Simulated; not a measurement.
## Density of states of GaBi

Space group Fm-3m (No. 225). a = 5.998 Å, b = 5.998 Å, c = 5.998 Å, α = 90.00°, β = 90.00°, γ = 90.00°
| atom | site | symmetry | x | y | z |
| --- | --- | --- | --- | --- | --- |
| Ga | 4a | m-3m | 0.0000 | 0.0000 | 0.0000 |
| Bi | 4b | m-3m | 0.5000 | 0.0000 | 0.0000 |

The runs use the primitive cell with vectors (0.000, 2.999, 2.999), (2.999, 0.000, 2.999), (2.999, 2.999, 0.000) Å, to which the k mesh refers.

It takes space group Fm-3m (No. 225, cubic). Conventional cell: a = 5.998 Å, b = 5.998 Å, c = 5.998 Å, α = 90.00°, β = 90.00°, γ = 90.00°. Ga (site symmetry m-3m) is surrounded by 6 Bi at 3.00 Å. Bi (site symmetry m-3m) is surrounded by 6 Ga at 3.00 Å.

The cell was built from the rocksalt type and relaxed in the same program, and has space group Fm-3m; it needn't be a known or the stable phase.

No spin–orbit coupling, which matters for the heavy atoms here.

These are results of DFT, PBE, all-electron LAPW, scalar-relativistic, not measurements.

The runs use a Γ-centred 11×11×11 k mesh, Fermi–Dirac smearing of 0.03 eV, basis error target 0.25 meV/atom, no spin polarisation.

States per eV and cell, averaged over 0.6 eV, from -7.0 to 4.8 eV, with energies (bin centres) from the Fermi level; empty bins are left out. 

| E (eV) | total |
| --- | --- |
| -6.8 | 0.26 |
| -6.2 | 1.06 |
| -5.6 | 1.03 |
| -5.0 | 0.59 |
| -4.4 | 0.29 |
| -3.8 | 0.53 |
| -3.2 | 0.66 |
| -2.6 | 0.87 |
| -2.0 | 1.21 |
| -1.4 | 1.22 |
| -0.8 | 1.21 |
| -0.2 | 1.22 |
| 0.4 | 1.16 |
| 1.0 | 0.94 |
| 1.6 | 1.00 |
| 2.2 | 0.12 |
| 2.8 | 1.03 |
| 3.4 | 1.22 |
| 4.0 | 1.23 |
| 4.6 | 1.40 |

Time and hardware: the run behind this (2 atoms in its input) took 33 s (wall time) on one thread (processor not recorded). Launch command: `dft run input.yaml --threads 1 --pin off --max-ram 2048MiB --backend cpu --events-out ev --progress --plain --runs-dir out`. The program was a development build.
